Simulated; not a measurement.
**Z2 indices of LuN, calculated with an electronic-structure code**

Space group Fm-3m (No. 225), 2 atoms in the cell of the first input below: a = 3.370 Å, b = 3.370 Å, c = 3.370 Å, α = 60.00°, β = 60.00°, γ = 60.00°.

The cell was built from a prototype of a structure type listed for this compound, at its measured volume, taken without relaxation (pressure -0.4 GPa with this functional, without spin–orbit coupling). Functional: PBE.

Input:

```yaml
crystal:
  lattice:
    - [0.0, 2.3829990674, 2.3829990674]
    - [2.3829990674, 0.0, 2.3829990674]
    - [2.3829990674, 2.3829990674, 0.0]
  atoms:
    - { symbol: Lu, position: [0.5, 0.5, 0.5] }
    - { symbol: "N", position: [0.0, 0.0, 0.0] }
basis:
  ecutwfc: 420
  ecutrho_ratio: 4
kpoints:
  mp_grid: { grid: [8, 8, 8] }
hamiltonian:
  xc: pbe
scf:
  occupations: { method: gaussian, width: 0.05 }
output:
  forces: true
  stress: true
  eigenvalues: true
  populations: true
  hubbard: { sites: [{ species: Lu, l: f }] }
  topological_invariants: true
magnetization:
  noncollinear: true
  spin_orbit: true
```

```bash
dft run input.yaml --threads 4 --pin off --max-ram 9216MiB --backend cpu --events-out ev --progress --plain --runs-dir out
```

Time: 54 s on 4 threads of Arm Neoverse V1, on a shared host, peak memory 0.69 GiB.

Without spin–orbit coupling the gap on a 12×12×12 mesh is 0.00 eV (the bands touch or overlap there). With it, in a separate run (self-consistent on 10×10×10, bands on 18×18×18), the bands overlap in energy by 0.12 eV (an overlap on a mesh is a lower bound, as the extrema may lie between its points). The indices are those of the lowest 30 bands, and their direct separation from the next band is open.

Odd-parity bands among them at the eight time-reversal-invariant momenta (inversion centre at 0.000 0.000 0.000):

| k | odd bands |
| --- | --- |
| 0.0 0.0 0.0 | 26 |
| 0.0 0.0 0.5 | 8 |
| 0.0 0.5 0.0 | 8 |
| 0.0 0.5 0.5 | 26 |
| 0.5 0.0 0.0 | 8 |
| 0.5 0.0 0.5 | 26 |
| 0.5 0.5 0.0 | 26 |
| 0.5 0.5 0.5 | 8 |

Question: What are the Z2 indices by the rule of Fu and Kane?

Answer: Each Kramers pair counts once, so δ = (−1)^(odd bands / 2): −, +, +, −, +, −, −, +. The product of all eight gives ν0, the products over the planes k_i = 1/2 the weak indices: (0;000). The Wilson-loop planes give (0;000).

Question: The cell is scaled in volume by 0.96 and 1.05 with the atoms carried along. Do the indices change?

Answer: No.

```tsv
volume ratio	pressure with spin–orbit coupling (GPa)	smallest direct separation sampled (eV)	at k	separation	Z2
0.96	6.4	0.313	0.00 -0.50 -0.50	open	(0;000)
1.00	-1.0	0.481	0.00 -0.50 -0.50	open	(0;000)
1.05	-8.3	0.647	0.00 -0.50 -0.50	open	(0;000)
```

Caveats: Z2 indices don't see topology that rests on crystal symmetry, and an even number of inversions cancels; an overlap this small can be the functional's gap error, so the crystal may be a narrow-gap semiconductor; bands overlap in energy, so the bands counted are not the filled states; the k-mesh was not tested.

The trivial indices reflect an uninverted band order, not a cancellation of inversions. The odd-band counts, 26 at Γ and the three X points and 8 at the four L points, are exactly those of filled Lu 5s, 5p and 4f and N 2s and 2p shells. The lower count at L arises only because the Lu orbitals pick up a sign there under inversion about N.

The smallest sampled direct separation lies at X and shrinks steadily on compression, from 0.647 to 0.313 eV. The probable reason is that shorter distances broaden the Lu 5d band, whose lower edge at X drops towards the N 2p states. Because X occurs three times, a single d–p inversion there would make the strong index nontrivial. Compression thus leads towards a topological transition, but none is reached in the range computed. The energy overlap is compatible with this open separation if the band extrema lie at different momenta, probably N 2p holes at Γ and Lu 5d electrons at X. A correction that raises 5d relative to 2p would only reinforce the trivial order.
